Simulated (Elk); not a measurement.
Rh (fcc type) with the speed of light scaled

```
CELL_PARAMETERS angstrom
0.00000 1.91521 1.91521
1.91521 0.00000 1.91521
1.91521 1.91521 0.00000
ATOMIC_POSITIONS crystal
Rh 0.00000 0.00000 0.00000
```

The cell is held at a set volume and isn't relaxed, so it needn't be at zero pressure.

Level of theory: DFT with PBE, with spin–orbit coupling, in Elk 11.2.3 (with local patches); a Γ-centred 17×17×17 k mesh, Fermi–Dirac smearing of 0.082 eV, R·Kmax = 7.5, lmax = 8, sphere radii Rh 2.36 bohr, no spin polarisation. all-electron APW+lo with Dirac cores.

Elk's basis wasn't converged run by run.

The speed of light is multiplied by the factor in the first column at a fixed cell: 100 is the non-relativistic limit, and factors under 1 make relativity stronger than in nature. Core levels are depths below the Fermi level (valence top where gapped); d and s states are counted within 12 eV under the Fermi level. The bcc partner has the same volume and radius and a 18×18×18 mesh; energies are extrapolated to zero smearing.

```tsv
c/c0	N(EF), interpolated DOS (states/eV/atom)	Rh 3s (eV)	Rh 3p splitting (eV)	centre of filled d (eV)	filled s in the sphere (e)	E(fcc) − E(bcc) (meV/atom)	sphere electrons − Z, Rh
1	1.37	593.0	24.88	-2.78	0.33	?	-1.638
5	1.43	563.1	0.93	-2.70	0.29	-312.9	-1.585
100	1.43	562.0	0.00	-2.70	0.29	-310.6	-1.583
```

Question: Fill in "E(fcc) − E(bcc) (meV/atom)" for the row "1".

Answer: -365.1.

Question: One more run gave N(EF), interpolated DOS (states/eV/atom) = 1.38, Rh 3s (eV) = 585.0, Rh 3p splitting (eV) = 18.48, centre of filled d (eV) = -2.76, filled s in the sphere (e) = 0.32, E(fcc) − E(bcc) (meV/atom) = -352.9, sphere electrons − Z, Rh = -1.625. By which factor was the speed of light scaled?

Answer: 1.15. The s level of the table deepens steadily as c falls, which places it among the rows.

Question: How does the Rh 3p splitting scale with c?

Answer: From c/c0 = 1 to 5 it falls from 24.88 to 0.93 eV, a power of c^-2.04. First-order theory gives c^−2, which holds well here.

Run times: 8 timed runs behind this took 3.7 to 5.7 min of wall time each (median 4.5 min), on one thread of Intel Xeon Platinum 8259CL (Skylake/Cascade Lake). Launch command: `OMP_NUM_THREADS=1 elk`. The hosts were shared with other jobs, which can slow a run.
